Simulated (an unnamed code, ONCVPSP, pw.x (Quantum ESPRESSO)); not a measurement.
Equation-of-state test of one ONCV potential (Ge)

```
Element                 : Ge (Z = 32)
Generator               : ONCVPSP 4.0.1
Type                    : optimised norm-conserving Vanderbilt (ONCV)
Functional              : PBE
Relativity              : scalar-relativistic
Frozen core             : [Ar] 3d10
Valence charge          : 4
Reference configuration : 4s2 4p2
Partial waves           : 4s: rc 1.60 bohr, ncon 3, nbas 6, qcut 3.9 1/bohr, 1 projector; 4p: rc 2.35 bohr, ncon 4, nbas 8, qcut 3 1/bohr, 2 projectors, debl 1.2 Ha; d scattering state at 0.29 Ha: rc 2.35 bohr, ncon 5, nbas 9, qcut 4.1 1/bohr, 2 projectors, debl 3.3 Ha
Local potential         : polynomial inside 1.55 bohr (lpopt 5, dvloc0 0 Ha)
Core correction         : Teter function, fcfact 3, rcfact 1.1
```

Crystal test: bcc Ge in pw.x 7.5, no spin, 14³ k-points, Fermi–Dirac smearing 0.01 Ry, cutoffs 75/300 Ry. The reference is all-electron LAPW (unnamed code) with the same functional, mesh and smearing; V0 and B0 come from Birch–Murnaghan fits to the pressures at five volumes. Errors are pseudo minus all-electron; Δ is the rms difference of the E(V) curves that follow from these fits, minima aligned, over ±6 % about the mean V0. Mesh and smearing are coarse, so the numbers serve the comparison and aren't converged zero-temperature values; the lattice is a test structure that the element need not adopt.

All-electron: a0 = 3.377 Å (V0 = 19.26 Å³/atom), B0 = 64.5 GPa.

Problem. How far does the potential miss the all-electron equation of state?

Solution. mean pressure error (GPa): -0.65; a0 (Å): 3.366; a0 error (%): -0.33; B0 error (%): +3.5; Δ (meV/atom): 2.7. The generator flags a localised state at positive energy (s at 34 eV).

```json
{"V (Å³/atom)": "18.392", "P all-electron (GPa)": "3.30", "P pseudo (GPa)": "2.62"}
{"V (Å³/atom)": "18.876", "P all-electron (GPa)": "1.36", "P pseudo (GPa)": "0.70"}
{"V (Å³/atom)": "19.360", "P all-electron (GPa)": "-0.33", "P pseudo (GPa)": "-0.97"}
{"V (Å³/atom)": "19.844", "P all-electron (GPa)": "-1.80", "P pseudo (GPa)": "-2.43"}
{"V (Å³/atom)": "20.328", "P all-electron (GPa)": "-3.08", "P pseudo (GPa)": "-3.70"}
```

Problem. At the middle volume, how do free energy and pressure move when the wave cutoff is lowered (ecutrho kept at four times it)?

Solution.

| cutoff (Ry) | shift of F (meV/atom) | shift of P (GPa) |
| --- | --- | --- |
| 34 | +23.8 | -0.15 |
| 45 | +18.2 | +0.06 |
| 60 | +7.4 | -0.22 |

The run at the middle volume (104 k-points, 6 iterations) took about 12 s on one core of a shared host (Intel(R) Xeon(R) Processor @ 2.60GHz, 24 threads, 31 GiB, load 5).
